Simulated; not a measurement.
Level of theory: DFT PBE, scalar-relativistic, plane waves, PAW. All cells share a 420 eV cutoff and Γ-centred k meshes spaced at most about 0.3 Å⁻¹ (about 0.25 or finer for metals, 2π included). No spin polarisation.

All energies are static (0 K, no zero-point motion).

Two forms of Lu3AlAs4 were relaxed alike.

A.

```
CELL_PARAMETERS angstrom
3.97641 0.00000 0.00000
0.00000 3.97641 0.00000
0.00000 0.00000 11.29728
ATOMIC_POSITIONS crystal
Lu 0.50000 0.50000 0.75153
Lu 0.00000 0.00000 0.50000
Lu 0.50000 0.50000 0.24847
Al 0.00000 0.00000 0.00000
As 0.00000 0.00000 0.24232
As 0.50000 0.50000 0.00000
As 0.00000 0.00000 0.75768
As 0.50000 0.50000 0.50000
```

B.

```
CELL_PARAMETERS angstrom
-2.82552 2.82552 5.61749
2.82552 -2.82552 5.61749
2.82552 2.82552 -5.61749
ATOMIC_POSITIONS crystal
Lu 0.25000 0.75000 0.50000
Lu 0.50000 0.50000 0.00000
Lu 0.75000 0.25000 0.50000
Al 0.00000 0.00000 0.00000
As 0.00000 0.50000 0.50000
As 0.24055 0.24055 0.00000
As 0.50000 0.00000 0.50000
As 0.75945 0.75945 0.00000
```

Task: Which placement of the atoms is lower in energy, and by how much?

Result: A is lower, by 16 meV/atom. The two share one framework of sites and differ in which element sits where. A has Lu and Al ordered on rock salt sites, space group P4/mmm (No. 123), 22.3 Å³/atom and no gap on its mesh; B has Lu and Al ordered on rock salt sites, space group I4/mmm (No. 139), 22.4 Å³/atom and no gap. Counting As atoms around Al and Lu (those within 1.25 times the shortest such distance or 1.15 times the sum of covalent radii), A and B both have Lu 6, Al 6. Both come from invented guesses. The lowest form computed isn't among them: it has Lu and Al ordered on rock salt sites, space group Pmm2 (No. 25), 22.5 Å³/atom and lies 5 meV/atom below the best shown.

For metals, differences of a few meV/atom aren't resolved. Cells relaxed within their symmetry can be saddle points.
